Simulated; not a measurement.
# Two states of NiPdO2

```
Pd Ni O
1.0
     1.46860    2.41072   -0.02115
    -1.47202    2.41270    0.07000
    -0.18981   -1.54872    5.88505
Pd Ni O
1 1 2
Cartesian
  1.2600 2.6592 0.1557
  -0.2035 1.7306 3.0623
  -0.0739 -0.0463 1.9499
  -0.0290 3.1898 3.8609
```

Method: r2SCAN; PAW, plane waves to 500 eV, 7×7×3 (shifted by 0, 0.5, 0.5 steps) mesh, fermi-dirac occupations (width 0.1 eV), atoms fixed.

State A: no moments (no spin polarisation). State B: Ni2 up (collinear spin).

Task: Compare the two self-consistent states.

Result: State B is lower by 27.4 meV an atom at zero smearing; in free energy at this smearing B lies -25.7 meV an atom from A.

```json
{"state": "A", "free energy (meV/atom)": "25.7", "largest moment in a small sphere (μB)": "0.00", "net moment (μB/cell)": "0.00", "gap on mesh (eV)": "metal", "pressure (GPa)": "19.5", "largest force (eV/Å)": "5.94"}
{"state": "B", "free energy (meV/atom)": "0.0", "largest moment in a small sphere (μB)": "0.83", "net moment (μB/cell)": "0.97", "gap on mesh (eV)": "metal", "pressure (GPa)": "21.0", "largest force (eV/Å)": "6.42"}
```

Origin: a cell with some sites substituted, so it need not be a known compound. Caveats: semilocal functionals often miss the gap of such magnets; the k mesh is coarse if the cell is a metal; atoms or cell far from equilibrium.

Timing: of two timed runs behind this (inputs of 4 atoms), the shorter took 81 s of wall time and the longer 2.4 min, on one thread (processor not recorded). The program was a development build.
